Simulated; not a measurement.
Trial structures of RbHg: starts and ends

The calculation used an electronic-structure code, DFT PBE, scalar-relativistic, plane waves, PAW. Settings: cutoff 420 eV, Γ-centred meshes spaced at most about 0.3 Å⁻¹, and about 0.25 Å⁻¹ or finer for metals (2π included), Gaussian smearing. No spin polarisation in the final relaxations.

Each guess was relaxed in cell and atoms at zero pressure, within the symmetry of its start. All energies are static (0 K, no zero-point motion). Coordination counts all near atoms (those within 1.25 times the shortest distance at each site; a plus sign parts nearer from farther groups).

```
guess    made from  start group  V start (Å³/atom)                 end group  V end (Å³/atom)  coordination at the end  gap on mesh (eV)  E over the lowest end (meV/atom)
    1    GdAs type        Fm-3m               34.7         Fm-3m (rock salt)             52.2               Rb 6, Hg 6                 0                                 2
    2  random cell       P6/mmm               33.8                         ?                ?                        ?                 ?                                 ?
    3    IrOs type        P-6m2               34.1  P-6m2 (tungsten carbide)             52.0               Rb 6, Hg 6                 0                                 4
    4     GaP type        F-43m               36.6       F-43m (zinc blende)             72.9               Rb 4, Hg 4                 0                               182
    5    NaTl type        Fd-3m               34.5        Fd-3m (NaTl (B32))             42.9           Rb 8+6, Hg 8+6                 0                                 0
    6  random cell       P4/mmm               36.7                    P4/mmm             68.0           Rb 2+4, Hg 2+4                 0                               209
```

Guess 2 as it starts:

```cif
data_structure
_symmetry_space_group_name_H-M 'P6/mmm'
_symmetry_Int_Tables_number 191
_cell_length_a 3.4612
_cell_length_b 3.4612
_cell_length_c 6.5081
_cell_angle_alpha 90.000
_cell_angle_beta 90.000
_cell_angle_gamma 120.000
_cell_volume 67.52
loop_
_atom_site_label
_atom_site_type_symbol
_atom_site_symmetry_multiplicity
_atom_site_Wyckoff_symbol
_atom_site_fract_x
_atom_site_fract_y
_atom_site_fract_z
_atom_site_occupancy
Rb1 Rb 1 b 0.00000 0.00000 0.50000 1
Hg1 Hg 1 a 0.00000 0.00000 0.00000 1
```

Question: Fill in the missing row: what does this guess relax into, and where does it rank?

Answer: It ends in space group P6/mmm (No. 191), with a = 4.631 Å, c = 7.645 Å, 71.0 Å³/atom and no gap. It lies 205 meV/atom over the lowest end, above guess 4 and within the noise of guess 6. Counting all near atoms, this end has Rb 2+6, Hg 2+6 and the lowest (guess 5) has Rb 8+6, Hg 8+6.

Space group P6/mmm (No. 191). a = 4.631 Å, b = 4.631 Å, c = 7.645 Å, α = 90.00°, β = 90.00°, γ = 120.00°
```csv
atom,site,symmetry,x,y,z
Rb,1b,6/mmm,0.0000,0.0000,0.5000
Hg,1a,6/mmm,0.0000,0.0000,0.0000
```

Formation energies are uncorrected and refer to the elements' standard structures at the same level. The references include crystalline Hg.

Question: Is the lowest end bound against the elements?

Answer: Yes: its formation energy is −0.13 eV/atom. It lies below the elements, which doesn't yet make it stable against other compounds or structures.

The k mesh leaves some 4 meV/atom of noise in the energy of each metallic cell. Spin–orbit coupling, which can matter for Hg, is left out. A magnetic state wasn't ruled out in cells without spin, among them Fm-3m, F-43m. Cells relaxed within their symmetry can be saddle points. A lower structure may well exist outside this small set. Some types were kept out of the candidates beforehand, so the set may lack a known form.

Timing: 6 of the runs behind this (PBE cell relaxation; inputs of 2 to 4 atoms) took 44 s to 5.6 min of wall time each (median 1.8 min), on one thread of Arm Neoverse N1. Launch command: `dft run input.yaml --threads 1 --pin off --max-ram 2560MiB --backend cpu --events-out ev --progress --plain --runs-dir out`. The hosts were shared with other jobs. The program was a development build.
